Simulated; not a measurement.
The calculation used an electronic-structure code, DFT PBE, scalar-relativistic, plane waves, PAW. All cells share a 420 eV cutoff and Γ-centred k meshes spaced about 0.3 Å⁻¹ or finer (0.25 for metals, 2π included). No spin polarisation in the final relaxations.

All energies are static (0 K, no zero-point motion). All come from trial cells, and lower structures may exist.

Task: Order these relaxed structures of La2TaO5 by energy, lowest first, with the energy over the lowest of them.
A.

Space group I-4m2 (No. 119). a = 3.909 Å, b = 3.909 Å, c = 15.683 Å, α = 90.00°, β = 90.00°, γ = 90.00°
| atom | site | symmetry | x | y | z |
| --- | --- | --- | --- | --- | --- |
| La | 4e | 2mm. | 0.0000 | 0.0000 | 0.3400 |
| Ta | 2a | -4m2 | 0.0000 | 0.0000 | 0.0000 |
| O | 4f | 2mm. | 0.0000 | 0.5000 | 0.0023 |
| O | 4e | 2mm. | 0.5000 | 0.5000 | 0.3727 |
| O | 2d | -4m2 | 0.5000 | 0.0000 | 0.2500 |

B.

Space group I4/m (No. 87). a = 9.047 Å, b = 9.047 Å, c = 6.193 Å, α = 90.00°, β = 90.00°, γ = 90.00°
```json
{"atom": "La", "site": "8h", "symmetry": "m..", "x": "0.1740", "y": "0.3879", "z": "0.0000"}
{"atom": "Ta", "site": "4e", "symmetry": "4..", "x": "0.0000", "y": "0.0000", "z": "0.2260"}
{"atom": "O", "site": "16i", "symmetry": "1", "x": "0.3092", "y": "0.5936", "z": "0.7718"}
{"atom": "O", "site": "4d", "symmetry": "-4..", "x": "0.0000", "y": "0.5000", "z": "0.7500"}
```

C.

Space group Cmcm (No. 63). a = 4.078 Å, b = 12.217 Å, c = 11.011 Å, α = 90.00°, β = 90.00°, γ = 90.00°
```json
{"atom": "La", "site": "8f", "symmetry": "m..", "x": "0.5000", "y": "0.3618", "z": "0.4210"}
{"atom": "Ta", "site": "4c", "symmetry": "m2m", "x": "0.0000", "y": "0.1660", "z": "0.2500"}
{"atom": "O", "site": "8f", "symmetry": "m..", "x": "0.0000", "y": "0.0545", "z": "0.3778"}
{"atom": "O", "site": "8f", "symmetry": "m..", "x": "0.0000", "y": "0.2701", "z": "0.4069"}
{"atom": "O", "site": "4c", "symmetry": "m2m", "x": "0.5000", "y": "0.1990", "z": "0.2500"}
```

Result: B (0 meV/atom), C (129 meV/atom), A (212 meV/atom). Forms: B I4/m; C Cmcm; A I-4m2. Counting O atoms around La and Ta (those within 1.25 times the shortest such distance or 1.15 times the sum of covalent radii; a plus sign parts nearer from farther groups): B has La 8, Ta 4; C has La 5+1, Ta 6; A has La 2+4, Ta 6.

These runs have no spin–orbit coupling, which can matter for Ta. In I-4m2 an odd number of electrons in the primitive cell allows no gap without spin; a larger cell or a magnetic state could open one. A magnetic state wasn't ruled out in cells without spin, among them Cmcm. The I4/m cell has imaginary phonons, to 9i cm⁻¹. Without a clear test, and held by symmetry: Cmcm and I-4m2.

Some types were kept out of the candidates beforehand, so the set may lack a known form.

Time and hardware: 6 of the runs behind this (PBE cell relaxation; inputs of 8 to 16 atoms) needed 1.8 to 20 min of wall time each (median 5.1 min), on one thread of Intel Xeon Platinum 8259CL (Skylake/Cascade Lake). Launch command: `dft run input.yaml --threads 1 --pin off --max-ram 2560MiB --backend cpu --events-out ev --progress --plain --runs-dir out`. The hosts were shared with other jobs. The program was a development build.
